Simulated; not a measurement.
Level of theory: DFT PBE, scalar-relativistic, plane waves, PAW. All cells share a 420 eV cutoff and Γ-centred k meshes spaced at most about 0.3 Å⁻¹ (about 0.25 or finer for metals, 2π included). No spin polarisation.

Temperature and zero-point effects are left out.

Task: Order these relaxed structures of Ca3H by energy, lowest first, with the energy over the lowest of them.
1.

```
CELL_PARAMETERS angstrom
0.00000 4.14675 4.14675
4.14675 0.00000 4.14675
4.14675 4.14675 0.00000
ATOMIC_POSITIONS crystal
Ca 0.25000 0.25000 0.25000
Ca 0.75000 0.75000 0.75000
Ca 0.50000 0.50000 0.50000
H 0.00000 0.00000 0.00000
```

2.

```
CELL_PARAMETERS angstrom
5.15657 0.00000 0.00000
0.00000 5.15657 0.00000
0.00000 0.00000 5.15657
ATOMIC_POSITIONS crystal
Ca 0.50000 0.50000 0.00000
Ca 0.50000 0.00000 0.50000
Ca 0.00000 0.50000 0.50000
H 0.00000 0.00000 0.00000
```

3.

```
CELL_PARAMETERS angstrom
-2.39970 2.39970 5.96269
2.39970 -2.39970 5.96269
2.39970 2.39970 -5.96269
ATOMIC_POSITIONS crystal
Ca 0.50000 0.50000 0.00000
Ca 0.25000 0.75000 0.50000
Ca 0.75000 0.25000 0.50000
H 0.00000 0.00000 0.00000
```

Result: 3 (0 meV/atom), 2 (43 meV/atom), 1 (113 meV/atom). Forms: cell 3 TiAl3 (D0_22) type, I4/mmm; cell 2 Cu3Au (L1_2) type, Pm-3m; cell 1 BiF3 (D0_3) type, Fm-3m. Counting Ca atoms around H (those within 1.25 times the shortest such distance or 1.15 times the sum of covalent radii; a plus sign parts nearer from farther groups; the shortest distance is added where it is long for a bond): cell 3 has H 4+8 from 3.4 Å; cell 2 has H 12 from 3.6 Å; cell 1 has H 8+6 from 3.6 Å. All come from invented guesses. The lowest form computed isn't among them: it has space group P6_3/mmc (No. 194), 34.6 Å³/atom and lies 0.36 eV/atom below the best shown. Even the lowest of the cells shown lies +0.45 eV/atom against the elements.

With hydrogen, zero-point motion can shift such differences by 10 meV/atom or more. Cells relaxed within their symmetry can be saddle points. Some structure types and database cells were kept out of the candidates from the start, so a known form may be missing.
